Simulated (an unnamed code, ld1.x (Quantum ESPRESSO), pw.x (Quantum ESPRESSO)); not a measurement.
# Equation-of-state test of one TM potential (molybdenum)

* Element: Mo
* Generator: ld1.x (Quantum ESPRESSO) 7.5
* Type: norm-conserving Troullier–Martins (Kleinman–Bylander form)
* Functional: PBE
* Relativity: scalar-relativistic
* Frozen core: [Kr]
* Valence charge: 6
* Reference configuration: 4d5 5s0 5p0 (charge +1)
* Partial waves: 5s (bound, empty): rc 3.60 bohr; 5p (bound, empty): rc 2.55 bohr; 4d (bound): rc 2.10 bohr
* Local potential: all-electron potential smoothed inside 2.35 bohr (lloc = -2)
* Core correction: none

Atomic tests: cutoffs needed: 35 Ry and 45 Ry (the cutoffs (Ry, on a coarse ladder) from which the occupation-weighted sum of valence levels, in a spherical-Bessel basis at the reference potential, stays within 10 and 1 mRy of its value at 400 Ry); ghost test: no extra level below or beside the all-electron valence levels (s, p, d, f tested) (spherical-Bessel basis up to 400 Ry, 20 bohr box); largest excitation error: -142 meV (all-electron minus pseudo) for 4d3 5s0 5p0, out of 7 test configurations.

Crystal test: fcc Mo in pw.x 7.5, no spin, 14³ k-points, Fermi–Dirac smearing 0.01 Ry, cutoffs 55/220 Ry. The reference is all-electron LAPW (unnamed code) with the same functional, mesh and smearing; V0 and B0 come from Birch–Murnaghan fits to the pressures at five volumes. Errors are pseudo minus all-electron; Δ is the rms difference of the E(V) curves that follow from these fits, minima aligned, over ±6 % about the mean V0. Mesh and smearing are coarse, so the numbers serve the comparison and aren't converged zero-temperature values; the lattice is a test structure that the element need not adopt.

| V (Å³/atom) | P all-electron (GPa) | P pseudo (GPa) |
| --- | --- | --- |
| 15.226 | 13.93 | -0.63 |
| 15.626 | 6.76 | -6.99 |
| 16.027 | 0.44 | -12.57 |
| 16.428 | -5.13 | -17.47 |
| 16.828 | -10.04 | -21.75 |

All-electron: a0 = 4.005 Å (V0 = 16.06 Å³/atom), B0 = 235.3 GPa.

Pseudopotential: mean pressure error (GPa): -13.07. The pressure does not cross zero within the volumes sampled, so no fit is given. The largest radius (3.60 bohr) exceeds half the bond length (2.67 bohr), so the spheres overlap, which is one possible source of error among others. This is a poor potential for the solid. The logarithmic derivative shows an extra or strongly shifted pseudo pole above the reference energy (s near 0.56 Ry).

Problem. At the middle volume, how do free energy and pressure move when the wave cutoff is lowered (ecutrho kept at four times it)?

Solution.

```csv
cutoff (Ry),shift of F (meV/atom),shift of P (GPa)
25,+1590.7,-60.38
33,+185.5,-12.17
44,+2.1,-0.19
```

Input at the middle volume:

```
&control
  calculation='scf', prefix='x', pseudo_dir='./', outdir='./tmp', tstress=.true., disk_io='none'
/
&system
  ibrav=0, nat=1, ntyp=1, ecutwfc=55, ecutrho=220, nbnd=10,
  occupations='smearing', smearing='fd', degauss=0.01
/
&electrons
  conv_thr=1e-09, mixing_beta=0.4, electron_maxstep=70
/
ATOMIC_SPECIES
Mo 1.0 Mo.UPF
CELL_PARAMETERS angstrom
  0.00000000 2.00112437 2.00112437
  2.00112437 0.00000000 2.00112437
  2.00112437 2.00112437 0.00000000
ATOMIC_POSITIONS crystal
Mo 0.0000 0.0000 0.0000
K_POINTS automatic
14 14 14 0 0 0
```

```bash
pw.x < Mo.scf.in > Mo.scf.out
```

Lines of the output:

```
Message from routine setup:
     using ibrav=0 with symmetry is DISCOURAGED, use correct ibrav instead
     lattice parameter (alat)  =       5.3480  a.u.
     unit-cell volume          =     108.1556 (a.u.)^3
     number of electrons       =         6.00
     number of Kohn-Sham states=           10
     kinetic-energy cutoff     =      55.0000  Ry
     charge density cutoff     =     220.0000  Ry
     scf convergence threshold =      1.0E-09
     Exchange-correlation= PBE
     number of k points=   104  Fermi-Dirac smearing, width (Ry)=  0.0100
     iteration #  1     ecut=    55.00 Ry     beta= 0.40
     total energy              =     -16.20322350 Ry
     estimated scf accuracy    <       0.68204476 Ry
     iteration #  2     ecut=    55.00 Ry     beta= 0.40
     total energy              =     -16.18272185 Ry
     estimated scf accuracy    <       0.10161176 Ry
     iteration #  3     ecut=    55.00 Ry     beta= 0.40
     total energy              =     -16.20004775 Ry
     estimated scf accuracy    <       0.00082131 Ry
     iteration #  4     ecut=    55.00 Ry     beta= 0.40
     total energy              =     -16.20017495 Ry
     estimated scf accuracy    <       0.00077442 Ry
     iteration #  5     ecut=    55.00 Ry     beta= 0.40
     total energy              =     -16.20031904 Ry
     estimated scf accuracy    <       0.00002440 Ry
     iteration #  6     ecut=    55.00 Ry     beta= 0.40
     total energy              =     -16.20032101 Ry
     estimated scf accuracy    <       0.00002759 Ry
     iteration #  7     ecut=    55.00 Ry     beta= 0.40
     total energy              =     -16.20032539 Ry
     estimated scf accuracy    <       0.00000003 Ry
     iteration #  8     ecut=    55.00 Ry     beta= 0.40
     total energy              =     -16.20032533 Ry
     estimated scf accuracy    <       0.00000024 Ry
     iteration #  9     ecut=    55.00 Ry     beta= 0.40
     total energy              =     -16.20032537 Ry
     estimated scf accuracy    <          5.3E-09 Ry
     iteration # 10     ecut=    55.00 Ry     beta= 0.40
     total energy              =     -16.20032537 Ry
     estimated scf accuracy    <          2.4E-09 Ry
     iteration # 11     ecut=    55.00 Ry     beta= 0.40
     total energy              =     -16.20032537 Ry
     estimated scf accuracy    <          2.1E-09 Ry
     iteration # 12     ecut=    55.00 Ry     beta= 0.40
     total energy              =     -16.20032537 Ry
     estimated scf accuracy    <          1.0E-09 Ry
     iteration # 13     ecut=    55.00 Ry     beta= 0.40
     the Fermi energy is    13.1535 ev
!    total energy              =     -16.20032537 Ry
     estimated scf accuracy    <          5.3E-10 Ry
     smearing contrib. (-TS)   =      -0.00555679 Ry
     The total energy is F=E-TS. E is the sum of the following terms:
     one-electron contribution =       9.39290847 Ry
     hartree contribution      =       0.40667049 Ry
     xc contribution           =      -4.17077568 Ry
     ewald contribution        =     -21.82357186 Ry
     convergence has been achieved in  13 iterations
          total   stress  (Ry/bohr**3)                   (kbar)     P=     -125.74
     Message from routine punch:
     Nothing written, as per user request (disk_io='none')
```

The run at the middle volume (104 k-points, 13 iterations) took about 8.4 s on one core of a shared host (Neoverse-V2, 32 threads, 247 GiB, load 10).
